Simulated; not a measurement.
Method: DFT PBE, scalar-relativistic, plane waves, PAW. Settings: cutoff 420 eV, Γ-centred meshes spaced at most about 0.3 Å⁻¹, and about 0.25 Å⁻¹ or finer for metals (2π included), Gaussian smearing. No spin polarisation.

All energies are static (0 K, no zero-point motion).

Problem. Order these relaxed structures of AlGa2Sb3 by energy, lowest first, with the energy over the lowest of them.
A.

```cif
data_structure
_symmetry_space_group_name_H-M 'R-3m:H'
_symmetry_Int_Tables_number 166
_cell_length_a 6.6587
_cell_length_b 6.6587
_cell_length_c 12.2856
_cell_angle_alpha 90.000
_cell_angle_beta 90.000
_cell_angle_gamma 120.000
_cell_volume 471.74
loop_
_atom_site_label
_atom_site_type_symbol
_atom_site_symmetry_multiplicity
_atom_site_Wyckoff_symbol
_atom_site_fract_x
_atom_site_fract_y
_atom_site_fract_z
_atom_site_occupancy
Al1 Al 3 b 0.33333 0.66667 0.16667 1
Ga1 Ga 6 c 0.33333 0.66667 0.78747 1
Sb1 Sb 9 e 0.16667 0.33333 0.33333 1
```

B.

```cif
data_structure
_symmetry_space_group_name_H-M 'P6_3mc'
_symmetry_Int_Tables_number 186
_cell_length_a 4.3826
_cell_length_b 4.3826
_cell_length_c 21.6655
_cell_angle_alpha 90.000
_cell_angle_beta 90.000
_cell_angle_gamma 120.000
_cell_volume 360.39
loop_
_atom_site_label
_atom_site_type_symbol
_atom_site_symmetry_multiplicity
_atom_site_Wyckoff_symbol
_atom_site_fract_x
_atom_site_fract_y
_atom_site_fract_z
_atom_site_occupancy
Al1 Al 2 b 0.66667 0.33333 0.83320 1
Ga1 Ga 2 b 0.66667 0.33333 0.16677 1
Ga2 Ga 2 b 0.66667 0.33333 0.50037 1
Sb1 Sb 2 b 0.66667 0.33333 0.29141 1
Sb2 Sb 2 b 0.66667 0.33333 0.62492 1
Sb3 Sb 2 b 0.66667 0.33333 0.95822 1
```

C.

```cif
data_structure
_symmetry_space_group_name_H-M 'P-6m2'
_symmetry_Int_Tables_number 187
_cell_length_a 5.2603
_cell_length_b 5.2603
_cell_length_c 6.1096
_cell_angle_alpha 90.000
_cell_angle_beta 90.000
_cell_angle_gamma 120.000
_cell_volume 146.41
loop_
_atom_site_label
_atom_site_type_symbol
_atom_site_symmetry_multiplicity
_atom_site_Wyckoff_symbol
_atom_site_fract_x
_atom_site_fract_y
_atom_site_fract_z
_atom_site_occupancy
Al1 Al 1 a 0.00000 0.00000 0.00000 1
Ga1 Ga 2 i 0.66667 0.33333 0.24179 1
Sb1 Sb 1 b 0.00000 0.00000 0.50000 1
Sb2 Sb 1 c 0.33333 0.66667 0.00000 1
Sb3 Sb 1 d 0.33333 0.66667 0.50000 1
```

D.

```cif
data_structure
_symmetry_space_group_name_H-M 'P4/mmm'
_symmetry_Int_Tables_number 123
_cell_length_a 3.5230
_cell_length_b 3.5230
_cell_length_c 11.3828
_cell_angle_alpha 90.000
_cell_angle_beta 90.000
_cell_angle_gamma 90.000
_cell_volume 141.28
loop_
_atom_site_label
_atom_site_type_symbol
_atom_site_symmetry_multiplicity
_atom_site_Wyckoff_symbol
_atom_site_fract_x
_atom_site_fract_y
_atom_site_fract_z
_atom_site_occupancy
Al1 Al 1 c 0.50000 0.50000 0.00000 1
Ga1 Ga 2 h 0.50000 0.50000 0.33248 1
Sb1 Sb 2 g 0.00000 0.00000 0.84992 1
Sb2 Sb 1 b 0.00000 0.00000 0.50000 1
```

Solution. B (0 meV/atom), C (287 meV/atom), D (305 meV/atom), A (353 meV/atom). Forms: B P6_3mc; C P-6m2; D P4/mmm; A R-3m. Counting Sb atoms around Al and Ga (those within 1.25 times the shortest such distance or 1.15 times the sum of covalent radii, 1.27 where that leaves under three; a plus sign parts nearer from farther groups; the shortest distance is added where it exceeds 1.18 times the sum of covalent radii): B has Al 4, Ga 4; C has Al 5, Ga 9 from 3.4 Å; D has Al 8, Ga 8 from 3.1 Å; A has Al 6, Ga 3+6 from 3.2 Å. C holds Sb–Sb bonds in all directions (shortest 3.04 Å) (bonds between like non-metal atoms; other contacts aren't counted). All come from invented guesses. Shaken at random and relaxed again, B came back. The lowest form computed isn't among them: it has Al and Ga ordered on zinc blende sites, space group P3m1 (No. 156), 30.1 Å³/atom and lies 11 meV/atom below the best shown.

For metals, differences of a few meV/atom aren't resolved. These runs have no spin–orbit coupling, which can matter for Sb. Cells without such a test can be saddle points. Some candidate types were left out of the draw beforehand, so a known form may be missing.
